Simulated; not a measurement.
input.yaml (unnamed code)

```yaml
crystal:
  lattice:
    - [0.0, 3.3341509516, 3.3341509516]
    - [3.3341509516, 0.0, 3.3341509516]
    - [3.3341509516, 3.3341509516, 0.0]
  atoms:
    - { symbol: K, position: [0.0, 0.0, 0.0] }
hamiltonian:
  xc: hse06
  pseudopotentials:
    kind: paw
    paw:
      K: "pseudopotentials/K.paw"
basis:
  ecutwfc: 420
  fft_grid_basis: typed
kpoints:
  mp_grid: { grid: [4, 4, 4], shift: [0, 0, 0] }
magnetization:
  spin_polarized: false
scf:
  occupations: { method: fermi_dirac, width: 0.1 }
output:
  write_density: true
  write_potential: true
  elf: true
  volumetric_format: npy
```

Output

```
Engine: dft, aarch64-unknown-linux-gnu
Pseudopotentials: kind: paw
Pseudopotential: K, paw, valence charge 9, recommended cutoff 420 eV (normal) 
Functional definition: HSE06
  parameter a = 0.25
  parameter omega = 0.11/bohr
  exchange = pbe_x - a*pbe_x_sr(omega) + a*exact_x_sr(omega)
  correlation = pbe_c
Crystal: 1 atoms, lattice volume = 74.129 Å³
Basis set: ecut = 420 eV, 1459 PW (Γ)
Bands: 9, of which v1, the nominal top of the filled ones, is band 5 counted from 1 (4 counted from 0)
Symmetry: 48 space group operations
Space group: Fm-3m (ITA 225), of the structure as read, at distance tolerance 4.2e-5 Å
k-points: 8 of 64
Non-local potential: K, projectors of the file, l = 0: 3, l = 1: 2, l = 2: 2
PAW form: soft (Blöchl's): semilocal exchange-correlation on the pseudo side does not see the compensation charge
PAW frozen core: K, regenerated for the run's functional, and the local potential with it (the file was generated under x = pbe(κ = 0.804, μ = 0.2195149727645171), c = pbe(β = 0.06672455060314922))
PAW one-centre angular grid: K, 110 points (default); XC on 64 Gauss nodes
Initial density: superposition of atomic densities (neutral atoms: chi_scale 0, normalization atom), corrected by the library's trained network
Initial wavefunctions: pseudopotential atomic-orbital guess
Functional: x = pbe(κ = 0.804, μ = 0.2195149727645171), c = pbe(β = 0.06672455060314922), warm-up for x = pbe(κ = 0.804, μ = 0.2195149727645171) + 0.25 (exact − pbe) at short range (hse, ω = 0.20786987370883472 Å⁻¹), c = pbe(β = 0.06672455060314922); HSE06 as pw.x's `hse` composes it (authors' and Libxc's form: `xc: wpbeh`)
SCF iter   1: F=—  HF=-1537.753277 eV  |F-HF|=—  |Δ(HF+E_count)|=         —  Δρ=3.75e-4  dr2=9.46e-5  ethr=1.77e-3  ⟨swp⟩=11.8  Hψ=448  notcnv=0
SCF iter   2: F=—  HF=-1537.753546 eV  |F-HF|=—  |Δ(HF+E_count)|=   2.69e-4  Δρ=2.10e-4  dr2=2.10e-5  ethr=1.05e-6  ⟨swp⟩=4.2  Hψ=176  notcnv=0
iter 3 solved again at ethr=4.89e-9 eV; its pass at ethr=2.33e-7 eV (dr2=4.40e-7 eV) is discarded
SCF iter   3: F=—  HF=-1537.753597 eV  |F-HF|=—  |Δ(HF+E_count)|=   5.06e-5  Δρ=3.10e-5  dr2=4.85e-7  ethr=4.89e-9  ⟨swp⟩=3.5  Hψ=271  notcnv=0
SCF iter   4: F=—  HF=-1537.753597 eV  |F-HF|=—  |Δ(HF+E_count)|=   3.94e-7  Δρ=8.48e-6  dr2=1.66e-8  ethr=4.89e-9  ⟨swp⟩=3.1  Hψ=152  notcnv=0
SCF iter   5: F=-1537.753597 eV  HF=-1537.753597 eV  |F-HF|=1.17e-10  |Δ(HF+E_count)|=   7.59e-8  Δρ=1.64e-6  dr2=8.46e-10  ethr=1.85e-10  ⟨swp⟩=3.2  Hψ=153  notcnv=0
SCF 1 converged in 5 iterations: F = -1537.753597 eV  dr2 = 8.46e-10
Initial density: handed on by an earlier stage of this run
Initial wavefunctions: those handed on with the density
Functional: x = pbe(κ = 0.804, μ = 0.2195149727645171) + 0.25 (exact − pbe) at short range (hse, ω = 0.20786987370883472 Å⁻¹), c = pbe(β = 0.06672455060314922); HSE06 as pw.x's `hse` composes it (authors' and Libxc's form: `xc: wpbeh`)
Exchange kernel: α = 0.2500, screened, ω = 0.2079 Å⁻¹, Wigner–Seitz truncation, v(0) = 1041.7345 eV·Å³, q-mesh 4×4×4, nearest image of the exchange supercell L = 18.86 Å, pair-density grid 18×18×18, without the augmentation charges, whose exchange is taken in its separable form by FFT convolution over the k-point mesh (sized by the pseudopotential files, 27×27×27 at the most), smooth part of the exact exchange by density-matrix convolution
Frozen-core exchange: fock
iter 1 solved again at ethr=3.45e-6 eV; its pass at ethr=1.00e-1 eV (dr2=3.10e-4 eV) is discarded
SCF iter   1: F=—  HF=-1538.617316 eV  |F-HF|=—  |Δ(HF+E_count)|=         —  Δρ=1.22e-3  dr2=3.64e-4  ethr=3.45e-6  ⟨swp⟩=6.5  Hψ=441  notcnv=0
SCF iter   2: F=—  HF=-1538.617262 eV  |F-HF|=—  |Δ(HF+E_count)|=   5.39e-5  Δρ=5.72e-4  dr2=1.08e-4  ethr=3.45e-6  ⟨swp⟩=2.0  Hψ=112  notcnv=0
SCF iter   3: F=—  HF=-1538.617252 eV  |F-HF|=—  |Δ(HF+E_count)|=   1.04e-5  Δρ=1.09e-5  dr2=2.48e-5  ethr=8.29e-7  ⟨swp⟩=2.2  Hψ=114  notcnv=0
SCF iter   4: F=—  HF=-1538.617643 eV  |F-HF|=—  |Δ(HF+E_count)|=   3.91e-4  Δρ=5.38e-5  dr2=1.95e-6  ethr=5.91e-10  ⟨swp⟩=6.6  Hψ=347  notcnv=0  defer=2
SCF iter   5: F=-1538.617643 eV  HF=-1538.617643 eV  |F-HF|=6.05e-8  |Δ(HF+E_count)|=   4.95e-8  Δρ=1.26e-5  dr2=2.05e-7  ethr=5.91e-10  ⟨swp⟩=4.2  Hψ=172  notcnv=0  defer=1
SCF 2 stopped early in 5 iterations: F = -1538.617643 eV  dr2 = 2.05e-7
hybrid outer 1: dexx = +4.731e-4 eV, tail = 3.18e-6 eV
Exchange kernel: α = 0.2500, screened, ω = 0.2079 Å⁻¹, Wigner–Seitz truncation, v(0) = 1041.7345 eV·Å³, q-mesh 4×4×4, nearest image of the exchange supercell L = 18.86 Å, pair-density grid 18×18×18, without the augmentation charges, whose exchange is taken in its separable form by FFT convolution over the k-point mesh (sized by the pseudopotential files, 27×27×27 at the most), smooth part of the exact exchange by density-matrix convolution
Frozen-core exchange: fock
SCF iter   1: F=—  HF=-1538.617677 eV  |F-HF|=—  |Δ(HF+E_count)|=         —  Δρ=2.96e-5  dr2=1.72e-7  ethr=1.77e-7  ⟨swp⟩=5.6  Hψ=241  notcnv=0
iter 2 solved again at ethr=4.20e-11 eV; its pass at ethr=1.71e-9 eV (dr2=3.78e-9 eV) is discarded
SCF iter   2: F=-1538.617677 eV  HF=-1538.617677 eV  |F-HF|=6.14e-9  |Δ(HF+E_count)|=   4.88e-8  Δρ=4.20e-6  dr2=1.38e-8  ethr=4.20e-11  ⟨swp⟩=3.4  Hψ=263  notcnv=0
SCF 3 converged in 2 iterations: F = -1538.617677 eV  dr2 = 1.38e-8
hybrid outer 2: dexx = +1.198e-7 eV, tail = 3.07e-8 eV, Δε = 1.10e-3 eV (about 1.11e-4 eV left of the loop's levels)
hybrid SCF converged: 2 outer / 7 inner (+5 warm-up), last move |dexx| = 1.20e-7 eV, tail = 3.07e-8 eV
Stability not checked: this state was not tested for a lower state beside it, because the functional holds exact exchange (a hybrid, or Hartree-Fock), whose exchange loop this test does not read (fock_operator; see scf.lower_state_search)
Free energy (F): -1538.617677 eV
Frozen-core exchange: fock
Harris-Foulkes:  -1538.617677 eV  (|F-HF|=6.14e-9)
Internal energy: -1538.575551 eV  (E = F + TS)
E sigma→0 (E₀):  -1538.596614 eV
Entropy (-TS):   -0.042126 eV (-42.126 meV/atom)
Fermi energy:    1.916269 eV
--- Per-component energies (eV) ---
  E_band       = -158.828002
  E_kinetic    = 252.420913
  E_local      = -756.341167  (includes V_loc(G=0)·N_el)
  E_nonlocal   = 12.923436
  E_hartree    = 269.985076
  E_xc         = -106.897379
  E_vxc        = -129.286582  (∫ρ·V_xc dr)
  E_exx        = -23.445702  (= α·E_x^exact, valence–valence)
  E_paw        = -786.104093  (= ΣΔE_a)
  E_vpaw       = -31.624395  (= ΣTr[D̂ρ^β])
  E_aug_tail   = -0.000003  (compensation charges beyond the density's cutoff)
  E_ewald      = -400.975506
  E_core_change = -0.141127  (= ΣΔE_core)
  E_smearing   = -0.042126  (= −TS)
  E_closure    = -0.000000  (closes the sum)
  Σ components = -1538.617677   (vs F -1538.617677, Δ=2.27e-13)
--- Band table (eV; the first three rows and the last of 8) ---
  k-point 0: bands = ["-33.3810", "-15.4698", "-15.4698", "-15.4698", "-0.7433", "6.5640", "6.5640"]
  k-point 1: bands = ["-33.3791", "-15.5032", "-15.4742", "-15.4742", "0.1010", "4.8543", "6.6030"]
  k-point 2: bands = ["-33.3774", "-15.5356", "-15.4787", "-15.4787", "2.1984", "2.3350", "6.3076"]
  k-point 7: bands = ["-33.3762", "-15.5122", "-15.5122", "-15.4940", "3.4000", "3.7055", "3.7055"]
  guard bands above this table: 2 of the run's 9 bands. The solve was not asked for them (output.publish_guard_bands: true or output.eigenvalues: true publishes all)
```

Launched by

```sh
dft run input.yaml --threads 4 --pin off --max-ram 8192MiB --backend cpu --events-out ev --progress --plain --runs-dir out
```

On 4 threads of Arm Neoverse V2 (shared host) this took about 2 s of wall time and 5.9 s of CPU time, with 0.62 GiB at the peak.
